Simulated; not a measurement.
## LaIr2Si2: what a change of element does

Level of theory: DFT, PBE, scalar-relativistic, spin polarisation where moments were expected; plane waves to 420 eV with PAW datasets, Gaussian smearing of 0.05 eV.

LaIr2Si2 was relaxed to zero pressure in the ThCr2Si2-type structure.

The structure is tetragonal, space group I4/mmm (No. 139). Conventional cell: a = 4.141 Å, b = 4.141 Å, c = 10.368 Å, α = 90.00°, β = 90.00°, γ = 90.00°. La (site symmetry 4/mmm) is surrounded by 8 Si at 3.21 Å and 8 Ir at 3.32 Å. Ir (site symmetry -4m2) has 4 Si at 2.43 Å as nearest neighbours. Si (site symmetry 4mm) is surrounded by 4 Ir at 2.43 Å and 1 Si at 2.65 Å. Neighbours are those within 15 % of a site's shortest distance, so a longer bond may be listed from one end only.

Results for LaIr2Si2: a (Å) 4.141, c (Å) 10.368, V (Å³/atom) 17.78, shortest unlike bond (Å) 2.43, gap (eV) metal, B0 (GPa) 142, E_f (eV/atom) -1.03.

Q: All La is replaced by Y and the cell relaxed again in the same space group. What comes out?

A: YIr2Si2: a (Å) 4.081, c (Å) 9.976, V (Å³/atom) 16.61, shortest unlike bond (Å) 2.41, gap (eV) metal, B0 (GPa) 175, E_f (eV/atom) -1.08.

The volume changes by −6.6 %, or −2.2 % in mean length, and the shortest unlike bond by -0.02 Å. The bulk modulus goes from 142.2 to 174.7 GPa, as V^−3.0: with like bonding the larger cell is the softer.

The heavy elements are treated without spin–orbit coupling. E_f is the formation energy from the elements run alike, at 0 K, without zero-point energy; it is good to about 0.01 eV/atom as a calculation.

All runs used the PAW datasets of the set soft_2.

Wall time of the runs with 5 atoms in the input, where recorded: PBE fixed-volume relaxation (14 runs), 21 to 63 s each; PBE single point (2 runs), 31 to 82 s each. They ran on 4 threads of AMD EPYC (Zen 3) or Arm Neoverse V2. Launch command of the longest: `dft run input.yaml --threads 4 --pin off --max-ram 8192MiB --backend cpu --events-out ev --progress --plain --runs-dir out`. The times give a sense of scale, and aren't a controlled comparison. The hosts were shared, so the times are rough. The program was a development build.
